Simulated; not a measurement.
## In started on a Ge site in diamond Ge, 128 atoms, charge −2

All numbers come from an electronic-structure code (PAW, plane waves, no spin–orbit coupling) at the single k point (¼, ¼, ¼) without its symmetry partners. The atoms were relaxed with PBEsol in a fixed cell; other functionals are single points on those atoms unless said otherwise. The valence top and gap of the host come from its small cell on a dense mesh, with the band extrema sought between the mesh points, lined up by the mean potential, PBEsol gap 0.00 eV, r²SCAN gap 0.35 eV. The charge correction uses an assumed dielectric constant of 16.0.

Cell: a = 16.053 Å, b = 16.053 Å, c = 16.053 Å, α = 60.00°, β = 60.00°, γ = 60.00°.

Nearest atoms after relaxation, from the placed atom (for vacancies from the middle of the vacant sites): Ge at 2.55 Å, Ge at 2.55 Å, Ge at 2.55 Å, Ge at 2.56 Å.

Chemical potentials μ are those of reference phases of the elements at zero temperature by the same functional (the usual solids, diamond for C, grey Sn, and the molecules H2, N2, O2, F2, Cl2, Br2 and S8).

| functional | E(defect) − E(host) − Σ nμ + q·E_VBM (eV) | monopole (eV) | alignment (eV) | formation energy at E_F = VBM (eV) | moment (μB) | wall time, shared host |
| --- | --- | --- | --- | --- | --- | --- |
| PBEsol | 0.78 | 0.36 | -0.09 | 1.05 | 0.0 | 16 s on NVIDIA GB200 (relaxation) |
| r²SCAN | 1.14 | 0.36 | -0.09 | 1.41 | 0.8 | 31 s on NVIDIA GB200 |

r²SCAN one-electron levels near the gap (the ten most localised at most), from the host's valence top, not corrected for the charge's images:

```
level (eV)  spin  filling  atoms sharing it  element of the atom with most weight
     -0.07  down     1.00              95.2                                spread
     -0.07    up     1.00              95.3                                spread
     -0.07  down     1.00              95.3                                spread
     -0.07    up     1.00              95.4                                spread
      0.41    up     0.91             119.7                                spread
      0.46  down     0.09             122.3                                spread
```

The charge may sit partly in a band of the host, at the cell's one k point and not at the band edge; then the formation energy is too high and the charge correction doesn't apply as it stands.

One k point and a cell of this size can leave errors of several tenths of an eV in such numbers.
